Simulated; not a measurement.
A relaxed cell of ZnCd₃S₄ is given with its symmetry left out. The cell was found from a structure generator's guess, not taken from experiment.

These are results of an electronic-structure code, DFT PBE, scalar-relativistic, plane waves, PAW, not measurements. Cutoff 420 eV, Γ-centred mesh, Gaussian smearing, no spin polarisation.

```
CELL_PARAMETERS angstrom
4.10013 0.00000 0.00000
-2.05007 3.55082 0.00000
0.00000 0.00000 13.48313
ATOMIC_POSITIONS crystal
Zn 0.66667 0.33333 0.24988
Cd 0.33333 0.66667 0.00946
Cd 0.33333 0.66667 0.49258
Cd 0.66667 0.33333 0.75090
S 0.33333 0.66667 0.19978
S 0.33333 0.66667 0.68224
S 0.66667 0.33333 0.42464
S 0.66667 0.33333 0.94052
```

Energies over the elements count from the elements' standard structures at the same level, with no fitted energy shifts.

(1) Find its symmetry and describe it.

(2) What is its formation energy per atom?

(3) Is it a metal?

Answers

(1) P3m1 (No. 156), with Zn and Cd ordered on wurtzite sites. Conventional cell: a = 4.100 Å, c = 13.483 Å. Zn has 4 S at 2.36–2.46 Å; Cd on its first site is surrounded by 4 S at 2.54–2.57 Å; Cd on its second site is surrounded by 4 S at 2.54–2.56 Å; S on its first site is surrounded by 3 Zn at 2.46 Å and 1 Cd at 2.57 Å; 4 more sites not described.

(2) −0.676 eV/atom.

(3) No, the gap on the 12×12×2 mesh is 1.19 eV.

The last run used a 12×12×2 mesh (in the run's order of axes) for its 8-atom cell and Gaussian smearing of 0.02 eV. Kohn–Sham gaps at this level usually fall short of measured ones. The reference form of S is held partly by dispersion forces, which this level lacks. Symmetry constrained the relaxation, so the result can be a saddle point. Another cell of ZnCd3S4 relaxed alike, in I-42m, lies 17 meV/atom lower, so this cell isn't the stable form at this level.

Wall times with 8 atoms in the input, where recorded: PBE single point, 7.3 s; PBE cell relaxation (3 runs), 46 s to 2 min each. They ran on one thread of Intel Xeon Platinum 8488C (Sapphire Rapids). Launch command: `dft run input.yaml --threads 1 --pin off --max-ram 2560MiB --backend cpu --events-out ev --progress --plain --runs-dir out`. Each time covers all that its run computed. The hosts were shared, and the program was a development build.
